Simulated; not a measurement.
The elements of this relaxed trial crystal are hidden behind letters.

```
lattice vectors (Å)
   2.8690   -4.9157    0.0000
   2.8690    4.9157    0.0000
   0.0000    0.0000    6.2791
fractional positions
X 0.0000 0.5000 0.1672
X 0.5000 0.0000 0.8328
Z 0.5000 0.5000 0.5000
Q 0.7897 0.2103 0.0000
Q 0.7802 0.5699 0.3380
Q 0.4301 0.2198 0.6620
Q 0.5699 0.7802 0.6620
Q 0.2198 0.4301 0.3380
Q 0.2103 0.7897 0.0000
```

Level of theory: DFT PBE, scalar-relativistic, plane waves, PAW. Plane waves to 420 eV, an 8×8×6 mesh through Γ for the 9-atom cell and 0.10 eV Gaussian smearing; collinear spin.

- Space group: C222 (No. 21)
- Conventional cell: a = 5.738 Å, b = 9.831 Å, c = 6.279 Å
- Volume per atom: 19.68 Å³
- Density: 2.28 g/cm³
- Formation energy: −2.77 eV/atom
- Gap on the 8×8×6 mesh of the 9-atom cell: 0 eV (a metal)
- Net moment per atom: 0.11 μB

Energies are uncorrected and count from the elements' standard states at the same level.

Q: X is a d-block element of period 4, Z is a d-block element of period 4 and Q is a p-block element of period 2. Which elements are they?

A: X = Ti, Z = V, Q = O, so the formula is Ti2VO6. Density times volume gives a mean mass of 2.28 × 19.68/1.6605 = 27.0 u per atom, and this set has 27.0 u. Ti has 4 O at 1.82–1.83 Å; V has 4 O at 1.76 Å; O on a site of symmetry 2 is surrounded by 2 Ti at 1.82 Å; 1 more site not described. Other sets within the hints have nearly the same mass, so mass alone doesn't settle it; this one was computed.

In such compounds of Ti and V a zero gap at this level may well be an artefact, since no Hubbard U is applied. The magnetic state reached may not be the lowest. A later test with randomly moved atoms came back to the same energy, though modes that don't fit the test's cell weren't probed.

Wall-clock times with 9 atoms in the input, where recorded: PBE single point, 17 s; PBE cell relaxation (2 runs), 2.4 to 7.4 min each. They ran on 4 threads of Arm Neoverse V2. Launch command: `dft run input.yaml --threads 4 --pin off --max-ram 8192MiB --backend cpu --events-out ev --progress --plain --runs-dir out`. Each time covers all that its run computed. The hosts were shared, and the program was a development build.
